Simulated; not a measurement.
Na3SmF: competing structures

Theory: DFT PBE, scalar-relativistic, plane waves, PAW, and for the lanthanide a 4f-in-core norm-conserving potential. All cells share a 690 eV cutoff and Γ-centred k meshes spaced at most about 0.3 Å⁻¹ (about 0.25 or finer for metals, 2π included). No spin polarisation.

The zero of energy is the elements' standard structures at the same level (F₂ as a molecule); no fitted shifts are applied.

Temperature and zero-point effects are left out. The comparison covers the computed candidates alone. The k mesh leaves some 4 meV/atom of noise in the energy of each metallic cell.

Invented guesses were relaxed alike, and ends that match in structure were merged. ΔE counts from the first row. Coordination counts Na or Sm atoms around F (for each partner element, those within 1.25 times its shortest distance or 1.15 times the sum of covalent radii, where it is the nearest in units of that sum or under 1.3; the shortest distance is added where it exceeds 1.18 times the sum of covalent radii). The ends were matched against large subsets of the Crystallography Open Database and the Materials Project, so a missing match doesn't prove that a structure is unreported.

```json
{"#": "1", "reached from": "TiPbO3 type (P4mm)", "type and space group": "P4mm (No. 99)", "atoms": "5", "Å³/atom": "30.7", "coordination": "F 4", "ΔE (meV/atom)": "0", "gap on mesh (eV)": "0.00", "in databases": "no match"}
{"#": "2", "reached from": "ScRh3C type (Pm-3m)", "type and space group": "antiperovskite, Pm-3m (No. 221)", "atoms": "5", "Å³/atom": "26.4", "coordination": "F 6", "ΔE (meV/atom)": "1", "gap on mesh (eV)": "0.00", "in databases": "no match"}
{"#": "3", "reached from": "random cell", "type and space group": "P-6m2 (No. 187)", "atoms": "5", "Å³/atom": "38.8", "coordination": "F 6 from 3.1 Å", "ΔE (meV/atom)": "680", "gap on mesh (eV)": "0.00", "in databases": "no match"}
{"#": "4", "reached from": "Yb3GaC type (Pm-3m)", "type and space group": "antiperovskite, Pm-3m (No. 221)", "atoms": "5", "Å³/atom": "64.6", "coordination": "F 12 from 4.9 Å", "ΔE (meV/atom)": "1069", "gap on mesh (eV)": "0.00", "in databases": "no match"}
```

The first two are tied within the noise. The first: Space group P4mm (No. 99), tetragonal, a = 3.870 Å, c = 10.253 Å. Na on a site of symmetry 4mm is surrounded by 1 Sm at 3.52 Å, 4 F at 3.61 Å and 8 Na at 3.87–3.99 Å; around Na on a site of symmetry 2mm lie 2 F at 2.24 Å, 4 Na at 2.74 Å, 2 Sm at 3.77 Å and 6 Na at 3.87–3.99 Å; around Sm lie 1 Na at 3.52 Å, 4 Na at 3.77 Å and 4 Sm at 3.87 Å; F is surrounded by 4 Na at 2.24 Å and 4 Na at 3.61 Å. Its energy over the elements is −0.53 eV/atom. Whether it is stable depends on the other phases of the system, which aren't compared here. An observed structure of this formula, if there is one, may be missing.

```cif
data_structure
_symmetry_space_group_name_H-M 'P 1'
_symmetry_Int_Tables_number 1
_cell_length_a 3.8695
_cell_length_b 3.8695
_cell_length_c 10.2529
_cell_angle_alpha 90.000
_cell_angle_beta 90.000
_cell_angle_gamma 90.000
_cell_volume 153.52
loop_
_atom_site_label
_atom_site_type_symbol
_atom_site_fract_x
_atom_site_fract_y
_atom_site_fract_z
_atom_site_occupancy
Na1 Na 0.50000 0.50000 0.08964 1
Na2 Na 0.50000 0.00000 0.74940 1
Na3 Na 0.00000 0.50000 0.74940 1
Sm1 Sm 0.50000 0.50000 0.43327 1
F1 F 0.00000 0.00000 0.85949 1
```

The second: Space group Pm-3m (No. 221), cubic, a = 5.089 Å. Around Na lie 2 F at 2.54 Å, 4 Sm at 3.60 Å and 8 Na at 3.60 Å; Sm has 12 Na at 3.60 Å; F has 6 Na at 2.54 Å. Counting Na or Sm atoms around F, the first has F 4 and the second has F 6. Cells relaxed within their symmetry can be saddle points. Some structure types and database cells were kept out of the candidates from the start, so a known form may be missing.

The lanthanide is trivalent by construction, without f bands, f moments or other valences. The reference runs of the other elements, and any phases without the lanthanide, used 420 eV, which shifts energies against them by under 10 meV/atom. The lanthanide's reference is the lowest of its hcp, dhcp and fcc cells.
